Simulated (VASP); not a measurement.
Wanted: the native input for a VASP 6.6.1 run.

| Item | Value |
| --- | --- |
| Task | relaxation of cell and atoms |
| Functional | PBE |
| Dispersion | D3(BJ) |
| Potentials or basis | VASP PAW PBE potentials, release 64 (Mo_sv, S, Se) |
| Cutoff | 600 eV |
| k mesh | 12 × 12 × 1 |
| Occupations | gaussian, width 0.03 eV |
| Spin | collinear spin, ferromagnetic start |
| Starting moments | [1.0, 0.0, 0.0] μB |
| Further INCAR settings | ALGO = Normal; EDIFF = 1e-07; AMIX = 0.2; BMIX = 0.0001; IBRION = 2; EDIFFG = -0.005; NSW = 90; ISIF = 3 |

The structure of MoSeS lies in POSCAR:

```
MoSeS                                   
1.0
    3.2185659573     -0.0000000000      0.0000000000
   -1.6092829787      2.7873598827      0.0000000000
    0.0000000000      0.0000000000     21.2290008000
  Mo              S               Se            
     1     1     1
Direct
     0.0000000000000000    0.0000000000000000    0.5028168399172189
     0.3333333300000021    0.6666666699999979    0.5750058616208836
     0.3333333300000021    0.6666666699999979    0.4221772984618973
```

The cell was built by a generator and needn't be a form met in nature.

One way to write it, as run:

INCAR

```
SYSTEM = MoSeS
PREC = Accurate ; ENCUT = 600
EDIFF = 1E-7 ; ISMEAR = 0
SIGMA = 0.03 ; LREAL = .False.
LASPH = .True. ; NELM = 150
ALGO = Normal ; ISIF = 3
LWAVE = .False. ; LCHARG = .False.
ISPIN = 2 ; MAGMOM = 1 0 0
LORBIT = 11 ; LMAXMIX = 4
GGA = PE ; IVDW = 12
IBRION = 2 ; NSW = 90
EDIFFG = -0.005 ; AMIX = 0.2
BMIX = 1E-4 ; AMIX_MAG = 0.8
BMIX_MAG = 1E-4 ; LATTICE_CONSTRAINTS = .TRUE. .TRUE. .FALSE.
```

KPOINTS

```
regular mesh
0
Gamma
  12 12 1
  0 0 0
```

Potentials or basis: VASP PAW PBE potentials, release 64 (Mo_sv, S, Se).

Command:

```sh
$ cat potpaw_PBE.64/Mo_sv/POTCAR potpaw_PBE.64/S/POTCAR potpaw_PBE.64/Se/POTCAR > POTCAR
$ mpirun -np 1 vasp_std > vasp.out
```

Results of the run:

```
Relaxed volume                                        : 63.44 Å³/atom
Relaxed cell                                          : a = 3.217 Å, b = 3.217 Å, c = 21.229 Å, α = 90.00°, β = 90.00°, γ = 120.00°
Space group after relaxing (to 0.05 Å)                : P3m1 (No. 156)
Energy gained by relaxing                             : 0.0 meV/atom
Ionic steps                                           : 3
Largest force after relaxing                          : 0.003 eV/Å
Band gap on the k mesh                                : 1.67 eV, direct
Net moment                                            : 0.00 μB per cell
Valence electrons inside the program's atomic spheres : Mo 12.44; S 3.70; Se 3.88
Dispersion energy per atom                            : -0.334 eV
```

Wall time 5 min on 1 thread of Intel(R) Xeon(R) Platinum 8488C (Sapphire Rapids), with other jobs on the host, peak memory 0.57 GiB.
